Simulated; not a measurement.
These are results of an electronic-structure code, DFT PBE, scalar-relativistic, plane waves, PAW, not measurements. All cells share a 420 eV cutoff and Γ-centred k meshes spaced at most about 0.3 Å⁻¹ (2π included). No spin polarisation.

Each guess is relaxed in cell and atoms at zero pressure, on a coarse mesh first where it starts far from rest and then on a converged one. The steps can't lower the symmetry of the start, but it can rise. Energies are static (0 K, no zero-point motion).

Two unrelaxed guesses for LaY3O6:

A.

Space group P3 (No. 143). a = 3.872 Å, b = 3.872 Å, c = 12.060 Å, α = 90.00°, β = 90.00°, γ = 120.00°
```csv
atom,site,symmetry,x,y,z
La,1a,3..,0.0000,0.0000,0.3750
Y,1c,3..,0.6667,0.3333,0.1250
Y,1c,3..,0.6667,0.3333,0.6250
Y,1a,3..,0.0000,0.0000,0.8750
O,3d,1,0.5833,0.9167,0.0000
O,3d,1,0.5833,0.9167,0.5000
```

B.

Space group P1 (No. 1). a = 3.872 Å, b = 6.030 Å, c = 6.707 Å, α = 90.00°, β = 90.00°, γ = 90.00°
| atom | site | symmetry | x | y | z |
| --- | --- | --- | --- | --- | --- |
| La | 1a | 1 | 0.0000 | 0.7500 | 0.6667 |
| Y | 1a | 1 | 0.5000 | 0.7500 | 0.1667 |
| Y | 1a | 1 | 0.5000 | 0.2500 | 0.8333 |
| Y | 1a | 1 | 0.0000 | 0.2500 | 0.3333 |
| O | 1a | 1 | 0.8750 | 0.0000 | 0.8750 |
| O | 1a | 1 | 0.3750 | 0.0000 | 0.3750 |
| O | 1a | 1 | 0.2500 | 0.0000 | 0.0000 |
| O | 1a | 1 | 0.7500 | 0.0000 | 0.5000 |
| O | 1a | 1 | 0.3750 | 0.0000 | 0.6250 |
| O | 1a | 1 | 0.8750 | 0.0000 | 0.1250 |

Problem. Do they relax into the same structure? If not, which is lower?

Solution. No. B ends lower, by 118 meV/atom. A: P3 at 15.7 Å³/atom → P-6m2 at 19.8 Å³/atom; B: P1 at 15.7 Å³/atom → P1 at 16.5 Å³/atom. Counting O atoms around La and Y (those within 1.25 times the shortest such distance or 1.15 times the sum of covalent radii; a plus sign parts nearer from farther groups; a slash parts the counts of unlike sites), the end of A has La 6, Y 6 and the end of B has La 5+1, Y 5+1/6. End of A. Conventional cell: a = 6.065 Å, c = 6.228 Å. La has 6 O at 2.40 Å, 2 Y at 3.11 Å and 3 Y at 3.50 Å; around Y on its first site lie 6 O at 2.34 Å, 2 Y at 3.11 Å and 3 La at 3.50 Å; O is surrounded by 3 Y at 2.29–2.34 Å and 1 La at 2.40 Å; 2 more sites not described. End of B. Conventional cell: a = 4.227 Å, b = 4.387 Å, c = 9.132 Å, α = 82.3°, β = 80.0°, γ = 88.1°. Around La lie 5 O at 2.35–2.47 Å, 1 O at 2.80 Å, 1 O at 3.32 Å and 6 Y at 3.47–3.77 Å; Y on its first site has 5 O at 2.27–2.29 Å and 1 O at 2.49 Å; O on its first site has 2 Y at 2.24–2.28 Å and 2 La at 2.43–2.47 Å; 7 more sites not described.

Cells without such a test can be saddle points. Shaken at random and relaxed again, the end of B came back. Neither end is the lowest form computed: that has space group P3m1 (No. 156) and lies 45 meV/atom below the better end. Some candidate types were left out of the draw beforehand, so a known form may be missing.
